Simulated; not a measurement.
## The 2H-WSe2 monolayer between two gates

How does the 2H-WSe2 monolayer take up charge from its gate?

Method: plane-wave DFT, PBE-D3(BJ), built-in PAW, in the first sound run; inputs show where later runs differ.

### 1. Starting point

The cell holds 3 atoms: 2 Se and 1 W. Cell: a = 3.320 Å, b = 3.320 Å, c = 38.440 Å, α = 90.0°, β = 90.0°, γ = 120.0°. Vacuum lies along c.

As a file:

```cif
data_structure
_symmetry_space_group_name_H-M 'P 1'
_symmetry_Int_Tables_number 1
_cell_length_a 3.3200
_cell_length_b 3.3200
_cell_length_c 38.4403
_cell_angle_alpha 90.000
_cell_angle_beta 90.000
_cell_angle_gamma 120.000
_cell_volume 366.94
loop_
_atom_site_label
_atom_site_type_symbol
_atom_site_fract_x
_atom_site_fract_y
_atom_site_fract_z
_atom_site_occupancy
Se1 Se 0.33333 0.66667 0.45135 1
W2 W 0.00000 0.00000 0.50000 1
Se3 Se 0.33333 0.66667 0.54865 1
```

### 2. Relaxation

The starting cell is a guess, so the in-plane lattice and the atoms are relaxed first, with the slab cut off from its images along the normal.

File input.yaml:

```yaml
crystal:
  lattice:
    - [3.32, 0.0, 0.0]
    - [-1.66, 2.8752043406, 0.0]
    - [0.0, 0.0, 38.4403479359]
  atoms:
    - { symbol: Se, position: [0.3333333333, 0.6666666667, 0.4513486722] }
    - { symbol: W, position: [0.0, 0.0, 0.5] }
    - { symbol: Se, position: [0.3333333333, 0.6666666667, 0.5486513278] }
  periodic: [true, true, false]
kpoints:
  mp_grid: { grid: [12, 12, 1] }
hamiltonian:
  xc: pbe
  dispersion: d3bj
scf:
  occupations: { method: fermi_dirac, width: 0.05 }
  convergence: { dr2_threshold: 1.0e-09 }
relax:
  f_tol: 0.004
  max_steps: 90
  cell: {}
output:
  write_potential: true
  write_density: true
  volumetric_format: npy
```

Run with:

```bash
$ dft run input.yaml --threads 4 --pin off --max-ram 16384MiB --backend cpu --events-out ev --progress --plain --runs-dir out
```

Numbers of over 12 decimals in the logs are rounded to 6 here.

Output:

```text
Warning: relax.cell: scf.convergence.dr2_threshold = 1e-9 eV is looser than the 1.58900694139e-10 eV advised for a relaxation that steers and ends on the stress (1e-10 eV for each atom of the cell: 3, times the square of relax.cell.stress_2d_tol = 0.05 N/m over 13.7 Å (the atoms' height at the walk's start and 5 Å past either face), 3.639e-2 GPa, over a crystal's default 0.05). What an SCF threshold leaves in a stress goes as its square root, and in the free energy as the threshold itself, and one threshold admits the most on a small cell: [figures from the program's tests cut] Set scf.convergence.dr2_threshold to 1.58900694139e-10 eV or tighter. [rest of the remark cut]
Engine: dft, aarch64-unknown-linux-gnu
Pseudopotentials: kind: paw
Pseudopotential: Se, paw, valence charge 16, recommended cutoff 420 eV (normal), Se.paw
Pseudopotential: W, paw, valence charge 14, recommended cutoff 420 eV (normal), W.paw
Functional definition: PBE
  parameter kappa = 0.804
  parameter beta = 0.066725
  exchange = pbe_x(kappa = kappa, mu = beta*pi^2/3)
  correlation = pbe_c(beta = beta)
Crystal: 3 atoms, lattice volume = 366.939 Å³
Basis set: ecut = 420 eV, 7293 PW (Γ), exchange–correlation on 48×48×540 points (8 copies of the dense FFT grid, shifted against one another)
Bands: 28, of which v1, the nominal top of the filled ones, is band 23 counted from 1 (22 counted from 0)
Symmetry: 12 space group operations
Space group: P-6m2 (ITA 187), of the structure as read, at distance tolerance 7.2e-5 Å
k-points: 19 of 144 (time reversal used)
Non-local potential: Se, projectors of the file, l = 0: 2, l = 1: 2, l = 2: 3, l = 3: 1
Non-local potential: W, projectors of the file, l = 0: 3, l = 1: 2, l = 2: 2, l = 3: 1
PAW form: soft (Blöchl's): semilocal exchange-correlation on the pseudo side does not see the compensation charge
PAW one-centre angular grid: Se, 590 points (default); XC on 64 Gauss nodes
PAW one-centre angular grid: W, 590 points (default); XC on 64 Gauss nodes
Initial density: superposition of atomic densities (neutral atoms: chi_scale 0, normalization atom), corrected by the library's trained network
Initial wavefunctions: pseudopotential atomic-orbital guess
Functional: x = pbe(κ = 0.804, μ = 0.219515), c = pbe(β = 0.066725)
SCF iter   1: F=—  HF=-21325.076272 eV  |F-HF|=—  |Δ(HF+E_count)|=         —  Δρ=2.17e-3  dr2=1.67e-2  ethr=1.77e-3  ⟨swp⟩=12.5  Hψ=3328  notcnv=0
preconditioner: auto → Resta (q_TF=auto, 1.930 Å⁻¹)  ε∞=2.1  [insulator: Δε(μ)=1.081 eV  Ē_g=7.984 eV  σ=0.050 eV  W_gap=1.00  n_scr=22 (ndim 8)  ℏωp=8.2 eV  f_vac=0.802  D(μ)=0.00/eV (n_scr^D=0)  ε∞_Penn≈2.1  vacuum switching on, ρ_ref=4.6e-3 e/Å³]
SCF iter   2: F=—  HF=-21325.083622 eV  |F-HF|=—  |Δ(HF+E_count)|=   7.35e-3  Δρ=1.79e-3  dr2=3.47e-2  ethr=3.62e-5  ⟨swp⟩=3.3  Hψ=1462  notcnv=0  defer=6
SCF iter   3: F=—  HF=-21325.081243 eV  |F-HF|=—  |Δ(HF+E_count)|=   2.38e-3  Δρ=9.44e-4  dr2=3.44e-3  ethr=3.62e-5  ⟨swp⟩=2.9  Hψ=874  notcnv=0  defer=6
SCF iter   4: F=—  HF=-21325.082336 eV  |F-HF|=—  |Δ(HF+E_count)|=   1.09e-3  Δρ=1.56e-4  dr2=4.16e-5  ethr=7.47e-6  ⟨swp⟩=2.7  Hψ=800  notcnv=0  defer=6
SCF iter   5: F=—  HF=-21325.082358 eV  |F-HF|=—  |Δ(HF+E_count)|=   2.14e-5  Δρ=3.42e-5  dr2=3.25e-6  ethr=9.04e-8  ⟨swp⟩=3.9  Hψ=1134  notcnv=0  defer=6
SCF iter   6: F=—  HF=-21325.082288 eV  |F-HF|=—  |Δ(HF+E_count)|=   7.02e-5  Δρ=7.03e-6  dr2=2.75e-7  ethr=7.07e-9  ⟨swp⟩=2.9  Hψ=1058  notcnv=0  defer=6
SCF iter   7: F=—  HF=-21325.082288 eV  |F-HF|=—  |Δ(HF+E_count)|=   3.36e-8  Δρ=2.02e-6  dr2=3.20e-8  ethr=5.98e-10  ⟨swp⟩=3.5  Hψ=1185  notcnv=0  defer=6
SCF iter   8: F=—  HF=-21325.082288 eV  |F-HF|=—  |Δ(HF+E_count)|=   1.06e-8  Δρ=8.49e-7  dr2=5.62e-9  ethr=6.95e-11  ⟨swp⟩=3.2  Hψ=1115  notcnv=0  defer=6
SCF iter   9: F=—  HF=-21325.082288 eV  |F-HF|=—  |Δ(HF+E_count)|=   8.08e-9  Δρ=2.93e-7  dr2=1.04e-9  ethr=2.17e-12  ⟨swp⟩=13.1  Hψ=4076  notcnv=0
SCF iter  10: F=-21325.082288 eV  HF=-21325.082288 eV  |F-HF|=2.26e-10  |Δ(HF+E_count)|=   1.50e-9  Δρ=4.15e-8  dr2=2.11e-11  ethr=2.17e-12  ⟨swp⟩=10.4  Hψ=3089  notcnv=0
SCF 1 converged in 10 iterations: F = -21325.082288 eV  dr2 = 2.11e-11
  greatest PAW one-centre occupation: 1.000 electrons in one spin orbital (limit 2), on the Se atom at site 2 (counted from 0), in its partial waves of l = 2
relax step   1: F+E_penalty+E_count = -21325.08228758 eV  Δ(F+E_penalty+E_count) = +0.000e0 eV  max|allowed force component| = 2.618e0 eV/Å  Δτ_max = 0.0000 Å  P = -6.558 N/m  Ω = 366.939 Å³  fix = [c, alpha, beta]  reactions: c -0.000 N/m  (10 SCF iters, accepted)
Crystal: 3 atoms, lattice volume = 363.294 Å³
Basis set: ecut = 420 eV, 7245 PW (Γ), exchange–correlation on 48×48×540 points (8 copies of the dense FFT grid, shifted against one another)
Initial density: handed on by an earlier stage of this run
Initial wavefunctions: those handed on with the density
iter 1 solved again at ethr=6.56e-4 eV; its pass at ethr=3.10e-3 eV (dr2=3.02e-1 eV) is discarded
SCF iter   1: F=—  HF=-21325.706505 eV  |F-HF|=—  |Δ(HF+E_count)|=         —  Δρ=6.61e-3  dr2=3.05e-1  ethr=6.56e-4  ⟨swp⟩=1.7  Hψ=3374  notcnv=0
preconditioner: auto → Resta (q_TF=auto, 1.933 Å⁻¹)  ε∞=1.9  [insulator: Δε(μ)=1.484 eV  Ē_g=8.711 eV  σ=0.050 eV  W_gap=1.00  n_scr=22 (ndim 8)  ℏωp=8.3 eV  f_vac=0.813  D(μ)=0.00/eV (n_scr^D=0)  ε∞_Penn≈1.9  vacuum switching on, ρ_ref=5.5e-3 e/Å³]
SCF iter   2: F=—  HF=-21325.707336 eV  |F-HF|=—  |Δ(HF+E_count)|=   8.31e-4  Δρ=5.32e-3  dr2=3.45e-1  ethr=6.56e-4  ⟨swp⟩=4.1  Hψ=1059  notcnv=0
SCF iter   3: F=—  HF=-21325.659557 eV  |F-HF|=—  |Δ(HF+E_count)|=   4.78e-2  Δρ=2.08e-3  dr2=1.36e-2  ethr=6.56e-4  ⟨swp⟩=3.3  Hψ=959  notcnv=0  defer=5
SCF iter   4: F=—  HF=-21325.657554 eV  |F-HF|=—  |Δ(HF+E_count)|=   2.00e-3  Δρ=4.20e-4  dr2=3.89e-4  ethr=2.96e-5  ⟨swp⟩=3.7  Hψ=1057  notcnv=0  defer=6
SCF iter   5: F=—  HF=-21325.657624 eV  |F-HF|=—  |Δ(HF+E_count)|=   7.00e-5  Δρ=1.09e-4  dr2=2.62e-5  ethr=8.45e-7  ⟨swp⟩=3.4  Hψ=977  notcnv=0  defer=6
SCF iter   6: F=—  HF=-21325.657628 eV  |F-HF|=—  |Δ(HF+E_count)|=   3.53e-6  Δρ=1.61e-5  dr2=2.08e-6  ethr=5.70e-8  ⟨swp⟩=3.7  Hψ=1118  notcnv=0  defer=6
SCF iter   7: F=—  HF=-21325.657549 eV  |F-HF|=—  |Δ(HF+E_count)|=   7.85e-5  Δρ=5.32e-6  dr2=1.23e-7  ethr=4.52e-9  ⟨swp⟩=4.2  Hψ=1248  notcnv=0  defer=6
SCF iter   8: F=—  HF=-21325.657549 eV  |F-HF|=—  |Δ(HF+E_count)|=   1.69e-7  Δρ=1.96e-6  dr2=2.63e-8  ethr=2.67e-10  ⟨swp⟩=3.1  Hψ=1118  notcnv=0  defer=6
SCF iter   9: F=—  HF=-21325.657549 eV  |F-HF|=—  |Δ(HF+E_count)|=  7.82e-10  Δρ=5.23e-7  dr2=2.01e-9  ethr=5.71e-11  ⟨swp⟩=4.1  Hψ=1228  notcnv=0  defer=6
SCF iter  10: F=-21325.657549 eV  HF=-21325.657549 eV  |F-HF|=0.00e0  |Δ(HF+E_count)|=   2.36e-9  Δρ=9.73e-8  dr2=7.72e-11  ethr=2.17e-12  ⟨swp⟩=12.6  Hψ=3827  notcnv=0
SCF 2 converged in 10 iterations: F = -21325.657549 eV  dr2 = 7.72e-11
  greatest PAW one-centre occupation: 1.000 electrons in one spin orbital (limit 2), on the Se atom at site 0 (counted from 0), in its partial waves of l = 2
relax step   2: F+E_penalty+E_count = -21325.65754916 eV  Δ(F+E_penalty+E_count) = -5.753e-1 eV  max|allowed force component| = 8.140e-2 eV/Å  Δτ_max = 0.1968 Å  P = -0.630 N/m  Ω = 363.294 Å³  energy of the carried Pulay correction = +9.079e-5 eV  fix = [c, alpha, beta]  reactions: c -0.000 N/m  (10 SCF iters, accepted)
Crystal: 3 atoms, lattice volume = 362.916 Å³
Basis set: ecut = 420 eV, 7233 PW (Γ), exchange–correlation on 48×48×540 points (8 copies of the dense FFT grid, shifted against one another)
iter 1 solved again at ethr=1.00e-7 eV; its pass at ethr=3.10e-3 eV (dr2=4.62e-5 eV) is discarded
SCF iter   1: F=—  HF=-21325.658461 eV  |F-HF|=—  |Δ(HF+E_count)|=         —  Δρ=1.10e-4  dr2=4.41e-5  ethr=1.00e-7  ⟨swp⟩=4.3  Hψ=3437  notcnv=0
preconditioner: auto → Resta (q_TF=auto, 1.934 Å⁻¹)  ε∞=1.9  [insulator: Δε(μ)=1.606 eV  Ē_g=8.777 eV  σ=0.050 eV  W_gap=1.00  n_scr=22 (ndim 8)  ℏωp=8.3 eV  f_vac=0.812  D(μ)=0.00/eV (n_scr^D=0)  ε∞_Penn≈1.9  vacuum switching on, ρ_ref=5.6e-3 e/Å³]
SCF iter   2: F=—  HF=-21325.658445 eV  |F-HF|=—  |Δ(HF+E_count)|=   1.62e-5  Δρ=5.49e-5  dr2=2.32e-5  ethr=9.58e-8  ⟨swp⟩=2.9  Hψ=778  notcnv=0
SCF iter   3: F=—  HF=-21325.658443 eV  |F-HF|=—  |Δ(HF+E_count)|=   2.42e-6  Δρ=4.17e-5  dr2=1.30e-5  ethr=5.04e-8  ⟨swp⟩=2.9  Hψ=844  notcnv=0
SCF iter   4: F=—  HF=-21325.658442 eV  |F-HF|=—  |Δ(HF+E_count)|=   9.22e-7  Δρ=1.04e-5  dr2=2.34e-7  ethr=2.82e-8  ⟨swp⟩=2.8  Hψ=729  notcnv=0
SCF iter   5: F=—  HF=-21325.658363 eV  |F-HF|=—  |Δ(HF+E_count)|=   7.91e-5  Δρ=2.16e-6  dr2=2.76e-8  ethr=5.08e-10  ⟨swp⟩=4.1  Hψ=1096  notcnv=0
SCF iter   6: F=—  HF=-21325.658363 eV  |F-HF|=—  |Δ(HF+E_count)|=   2.17e-8  Δρ=3.68e-7  dr2=1.22e-9  ethr=6.00e-11  ⟨swp⟩=2.8  Hψ=797  notcnv=0
SCF iter   7: F=-21325.658363 eV  HF=-21325.658363 eV  |F-HF|=8.66e-10  |Δ(HF+E_count)|=   3.08e-9  Δρ=1.32e-7  dr2=1.16e-10  ethr=2.17e-12  ⟨swp⟩=12.3  Hψ=3790  notcnv=0
SCF 3 converged in 7 iterations: F = -21325.658363 eV  dr2 = 1.16e-10
relax step   3: F+E_penalty+E_count = -21325.65836256 eV  Δ(F+E_penalty+E_count) = -8.134e-4 eV  max|allowed force component| = 2.764e-2 eV/Å  Δτ_max = 0.0037 Å  P = -0.667 N/m  Ω = 362.916 Å³  energy of the carried Pulay correction = +1.003e-4 eV  fix = [c, alpha, beta]  reactions: c -0.000 N/m  (7 SCF iters, accepted)
[...]
relax step   4: F+E_penalty+E_count = -21325.66062584 eV  Δ(F+E_penalty+E_count) = -2.263e-3 eV  max|allowed force component| = 2.962e-3 eV/Å  Δτ_max = 0.0078 Å  P = +0.041 N/m  Ω = 359.156 Å³  energy of the carried Pulay correction = +1.950e-4 eV  fix = [c, alpha, beta]  reactions: c +0.000 N/m  (8 SCF iters, accepted)
Initial wavefunctions: pseudopotential atomic-orbital guess (no wavefunctions were taken with the density)
iter 1 solved again at ethr=4.90e-7 eV; its pass at ethr=3.10e-3 eV (dr2=2.25e-4 eV) is discarded
SCF iter   1: F=—  HF=-21325.660487 eV  |F-HF|=—  |Δ(HF+E_count)|=         —  Δρ=1.43e-5  dr2=1.07e-7  ethr=4.90e-7  ⟨swp⟩=6.9  Hψ=5816  notcnv=0
eigensolver tolerance schedule: the retry pair's looser diagonalisation over-reported the residual by 2101.34 of it (diagonalisation noise at 0.50 of the residual, at the tolerance the schedule requests for it); recorded, not acted on — ethr = c·dr2/N_el stays at c = 1.0e-1
preconditioner: auto → Resta (q_TF=auto, 1.937 Å⁻¹)  ε∞=1.9  [insulator: Δε(μ)=1.652 eV  Ē_g=8.808 eV  σ=0.050 eV  W_gap=1.00  n_scr=22 (ndim 8)  ℏωp=8.3 eV  f_vac=0.811  D(μ)=0.00/eV (n_scr^D=0)  ε∞_Penn≈1.9  vacuum switching on, ρ_ref=5.6e-3 e/Å³]
SCF iter   2: F=—  HF=-21325.660391 eV  |F-HF|=—  |Δ(HF+E_count)|=   9.62e-5  Δρ=7.38e-6  dr2=4.33e-8  ethr=2.33e-10  ⟨swp⟩=5.4  Hψ=1645  notcnv=0
SCF iter   3: F=—  HF=-21325.660391 eV  |F-HF|=—  |Δ(HF+E_count)|=   3.03e-8  Δρ=3.64e-6  dr2=1.05e-7  ethr=9.42e-11  ⟨swp⟩=2.9  Hψ=1126  notcnv=0
SCF iter   4: F=—  HF=-21325.660391 eV  |F-HF|=—  |Δ(HF+E_count)|=   1.37e-8  Δρ=1.29e-6  dr2=1.47e-9  ethr=9.42e-11  ⟨swp⟩=3.0  Hψ=839  notcnv=0
SCF iter   5: F=-21325.660391 eV  HF=-21325.660391 eV  |F-HF|=2.91e-11  |Δ(HF+E_count)|=  9.68e-10  Δρ=2.66e-7  dr2=5.53e-11  ethr=2.17e-12  ⟨swp⟩=17.6  Hψ=4399  notcnv=0
SCF 5 converged in 5 iterations: F = -21325.660391 eV  dr2 = 5.53e-11
relax step   5: F+E_penalty+E_count = -21325.66039074 eV  Δ(F+E_penalty+E_count) = +2.351e-4 eV  max|allowed force component| = 3.031e-3 eV/Å  Δτ_max = 0.0000 Å  P = +0.044 N/m  Ω = 359.156 Å³  fix = [c, alpha, beta]  reactions: c +0.000 N/m  stress off target by 4.42e-2 N/m on what of the cell is left free  SCF on the basis re-selected at this cell (its energy is not comparable with the rows above)  (5 SCF iters)
basis re-selected at this cell: Δ(F+E_penalty+E_count) = +2.351e-4 eV, ΔP = +0.003 N/m vs the last step (what re-selecting the basis moved, of the pressure what is left beyond the Pulay correction that the steps carried, after the strain that the cell walked since its last selection, with what the two solves' SCF thresholds leave and, on support functions, any second-order correction that the steps lacked; it is no m [...]
SCF converged after 5 iterations
Free energy (F): -21325.660391 eV
Harris-Foulkes:  -21325.660391 eV  (|F-HF|=2.91e-11)
Internal energy: -21325.660391 eV  (E = F + TS)
E sigma→0 (E₀):  -21325.660391 eV
Fermi energy:    -4.264766 eV
--- Per-component energies (eV) ---
  E_band       = -1655.414780
  E_kinetic    = 689.002336
  E_local      = -167145.498767  (includes V_loc(G=0)·N_el)
  E_nonlocal   = -1189.940825
  E_hartree    = 83057.641162
  E_xc         = -476.197582
  E_vxc        = -436.301147  (∫ρ·V_xc dr)
  E_paw        = -12385.553710  (= ΣΔE_a)
  E_vpaw       = 312.042495  (= ΣTr[D̂ρ^β])
  E_aug_tail   = -0.001254  (compensation charges beyond the density's cutoff)
  E_ewald      = 76125.900250
  E_disp       = -1.012000  (pairwise vdW)
  E_smearing   = -0.000000  (= −TS)
  E_closure    = 0.000000  (closes the sum)
  Σ components = -21325.660391   (vs F -21325.660391, Δ=0.00e0)
--- Forces (eV/Å), atoms counted from 1 ---
  atom   1  Se     0.00000000    -0.00000000    -0.00303091
  atom   2  W      0.00000000     0.00000000     0.00000000
  atom   3  Se     0.00000000    -0.00000000     0.00303091
  max |Σ_I F_I| component: 2.31e-17 eV/Å
--- 2D stress c σ (N/m, compression-positive) ---
        0.044201       0.000000      -0.000000
       -0.000000       0.044201      -0.000000
       -0.000000      -0.000000       0.000000
  P = ½ c Tr σ = 0.0442 N/m
--- Band table (eV; the first three rows and the last of 19) ---
  k-point 0: bands = [... 19 lower, -7.3217, -6.2216, -6.2216, -5.4855, -2.0621, -2.0621, -1.9109, -1.9109, ... 1 higher]
  k-point 1: bands = [... 19 lower, -7.2502, -6.4009, -6.2100, -5.5091, -2.3743, -2.3061, -2.0472, -1.8816, ... 1 higher]
  k-point 2: bands = [... 19 lower, -6.9670, -6.8198, -6.3935, -5.6655, -2.9778, -2.5020, -2.3531, -1.4804, ... 1 higher]
  k-point 18: bands = [... 19 lower, -8.8006, -8.3903, -7.4620, -5.0566, -3.3805, -2.2818, -1.5290, -0.0524, ... 1 higher]
  the weakly bound empty levels are not read free of the cell's end (no_gap_told)
--- Relaxed structure (4 steps of the walk, 4 accepted, 1 SCFs on fresh bases) ---
  F+E_penalty+E_count = -21325.66039074 eV   max|allowed force component| = 3.031e-3 eV/Å   (the final SCF, on the basis selected at the relaxed cell)
  cell:  # Å, volume = 359.1564 Å³
    - [3.284602, -1.9649594753188284e-18, 0]
    - [-1.642301, 2.844549, 0]
    - [0, 0, 38.4403479359]
  atoms:
    - { symbol: Se, position: [0.333333, 0.666667, 0.456169] }
    - { symbol: W, position: [0, -2.8783559898885975e-17, 0.5] }
    - { symbol: Se, position: [0.333333, 0.666667, 0.543831] }
```

Wall time 20 s (4 threads of Arm Neoverse V2, shared host); peak memory 0.7 GiB; 76 s of CPU time.

The steps of the relaxation:

```tsv
step	energy less that of the first step (eV)	largest force component (eV/Å)	volume (Å³)
1	0.0000	2.6181	366.94
2	-0.5753	0.0814	363.29
3	-0.5761	0.0276	362.92
4	-0.5783	0.0030	359.16
5*	-0.5781	0.0030	359.16
```

Relaxation steps marked * repeat the geometry before them on a plane-wave basis chosen anew for their cell, so energy and pressure can jump there.

The run keeps the 12 symmetry operations that it works with, so distortions that break them were not tested.

```tsv
cell as run	before	after	change
a (Å)	3.320	3.285	-1.1 %
b (Å)	3.320	3.285	-1.1 %
```

The atoms that moved most (Å, along periodic axes as changes of fractional coordinates times the final cell, across vacuum about the mean position):

```tsv
atom	dx	dy	dz	length
Se1	0.000	0.000	0.185	0.185
Se3	0.000	0.000	-0.185	0.185
```

The relaxed structure:

```xyz
3
Lattice="3.2846 0.0000 0.0000 -1.6423 2.8445 0.0000 0.0000 0.0000 38.4403" Properties=species:S:1:pos:R:3
Se    0.0000    1.8964   17.5353
W     0.0000    0.0000   19.2202
Se    0.0000    1.8964   20.9050
```

The lattice constant a goes from 3.320 to 3.285 Å.

[end of part 1 of 3]

[Logs are printed without paths, hosts, clocks, repeated set-up lines and the standing remarks that a program may print on its own settings, such as how far it seeks lower states.]

[Hosts, paths, dates, database ids (printed as entryN), source tags and the programs' standing remarks are cut or masked in the printed files.]

[Maps of the electrostatic potential energy from the program leave out the sawtooth potential of an applied field or a dipole correction, so their vacuum need not be flat; planar profiles and work functions include it.]
